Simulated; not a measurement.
Level of theory: DFT PBE, scalar-relativistic, plane waves, PAW. Settings: cutoff 420 eV, Γ-centred meshes spaced at most about 0.3 Å⁻¹, and about 0.25 Å⁻¹ or finer for metals (2π included), Gaussian smearing. No spin polarisation.

These are static total energies at zero pressure.

Two forms of GaSb3 were relaxed alike.

A.

```
CELL_PARAMETERS angstrom
4.72874 0.00000 0.00000
-2.36437 4.09521 0.00000
0.00000 0.00000 11.72801
ATOMIC_POSITIONS crystal
Ga 0.33333 0.66667 0.25000
Ga 0.66667 0.33333 0.75000
Sb 0.00000 0.00000 0.25000
Sb 0.00000 0.00000 0.75000
Sb 0.33333 0.66667 0.55941
Sb 0.66667 0.33333 0.05942
Sb 0.33333 0.66667 0.94059
Sb 0.66667 0.33333 0.44059
```

B.

```
CELL_PARAMETERS angstrom
3.02174 -3.16845 0.00000
3.02174 3.16845 0.00000
0.00000 0.00000 5.64442
ATOMIC_POSITIONS crystal
Ga 0.50000 0.50000 0.00000
Sb 0.75044 0.24956 0.50000
Sb 0.24956 0.75044 0.50000
Sb 0.00000 0.00000 0.00000
```

Problem. Which is lower in energy, and by how much?

Solution. B is lower, by 29 meV/atom. A has space group P6_3/mmc (No. 194), 28.4 Å³/atom and no gap on its mesh; B has space group Cmmm (No. 65), 27.0 Å³/atom and no gap. Counting Sb atoms around Ga (those within 1.25 times the shortest such distance or 1.15 times the sum of covalent radii), A has Ga 3 and B has Ga 8. B holds Sb–Sb nets (shortest 3.02 Å); in A the shortest Sb–Sb distance is 3.07 Å, near bonding range too. The denser one is the lower, and pressure would at first widen the difference. Even the lower one lies +0.11 eV/atom against the reference forms of the elements (uncorrected), so neither is stable at this level. In A, around Ga lie 3 Sb at 2.73 Å and 8 Sb at 3.53–3.63 Å; Sb on a site of symmetry -6m2 is surrounded by 3 Ga at 2.73 Å and 6 Sb at 3.53 Å; around Sb on a site of symmetry 3m lie 3 Sb at 3.07 Å, 3 Sb at 3.53 Å and 4 Ga at 3.53–3.63 Å. In B, Ga has 8 Sb at 3.02–3.24 Å; Sb on a site of symmetry m2m has 6 Sb at 3.02–3.24 Å and 2 Ga at 3.24 Å; around Sb on a site of symmetry mmm lie 4 Ga at 3.02–3.17 Å and 4 Sb at 3.24 Å. Both come from invented guesses. The lowest form computed isn't among them: it has space group Im-3m (No. 229), 27.6 Å³/atom and lies 45 meV/atom below the best shown.

The k mesh leaves some 4 meV/atom of noise in the energy of each metallic cell. These runs have no spin–orbit coupling, which can matter for Sb. Cells relaxed within their symmetry can be saddle points. Some structure types and database cells were kept out of the candidates from the start, so a known form may be missing.
